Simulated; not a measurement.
Computed with DFT PBE, scalar-relativistic, plane waves, PAW. All cells share a 420 eV cutoff and Γ-centred k meshes spaced about 0.3 Å⁻¹ or finer (0.25 for metals, 2π included). These runs have no spin polarisation.

All energies are static (0 K, no zero-point motion).

Two forms of Mo2Se2S were relaxed alike.

A.

```cif
data_structure
_symmetry_space_group_name_H-M 'P2_1/m'
_symmetry_Int_Tables_number 11
_cell_length_a 6.4470
_cell_length_b 3.2932
_cell_length_c 8.9783
_cell_angle_alpha 90.000
_cell_angle_beta 104.956
_cell_angle_gamma 90.000
_cell_volume 184.17
loop_
_atom_site_label
_atom_site_type_symbol
_atom_site_symmetry_multiplicity
_atom_site_Wyckoff_symbol
_atom_site_fract_x
_atom_site_fract_y
_atom_site_fract_z
_atom_site_occupancy
Mo1 Mo 2 e 0.11212 0.75000 0.62479 1
Mo2 Mo 2 e 0.32495 0.75000 0.01190 1
Se1 Se 2 e 0.27966 0.25000 0.48140 1
Se2 Se 2 e 0.02519 0.25000 0.84242 1
S1 S 2 e 0.49222 0.75000 0.80861 1
```

B.

```cif
data_structure
_symmetry_space_group_name_H-M 'P-6m2'
_symmetry_Int_Tables_number 187
_cell_length_a 3.3364
_cell_length_b 3.3364
_cell_length_c 10.5384
_cell_angle_alpha 90.000
_cell_angle_beta 90.000
_cell_angle_gamma 120.000
_cell_volume 101.59
loop_
_atom_site_label
_atom_site_type_symbol
_atom_site_symmetry_multiplicity
_atom_site_Wyckoff_symbol
_atom_site_fract_x
_atom_site_fract_y
_atom_site_fract_z
_atom_site_occupancy
Mo1 Mo 2 h 0.33333 0.66667 0.85760 1
Se1 Se 2 g 0.00000 0.00000 0.69709 1
S1 S 1 a 0.00000 0.00000 0.00000 1
```

Question: Which is lower in energy, and by how much?

Answer: A is lower, by 96 meV/atom. A has space group P2_1/m (No. 11), 18.4 Å³/atom and no gap on its mesh; B has space group P-6m2 (No. 187), 20.3 Å³/atom and no gap. Counting S or Se atoms around Mo (for each partner element, those within 1.25 times its shortest distance or 1.15 times the sum of covalent radii, where it is the nearest in units of that sum or under 1.3), A and B both have Mo 6. Both come from trial cells of a structure search.

No dispersion correction is applied, so the spacing and binding between layers, chains or molecules are poorly described (P-6m2), and this can change margins and order among such cells. Trial moments fell under 0.15 μB along the way in P2_1/m and P-6m2; another start might hold them. A has imaginary phonons (to 114i cm⁻¹), so it is a saddle point at this level. A kick in its own cell came back all the same. With atoms moved at random, B came back.

Wall time of the runs, where recorded: PBE cell relaxation (4 runs, 5 to 10 atoms), 13 s to 2.3 min each on one thread; PBE phonon run, 11 min on 3 threads. They ran on AMD EPYC 9R45 (Zen 5). Launch command of the longest: `dft run input.yaml --threads 3 --pin off --max-ram 7680MiB --backend cpu --events-out ev --progress --plain --runs-dir out`. Each time covers all that its run computed. The hosts were shared, and the program was a development build.
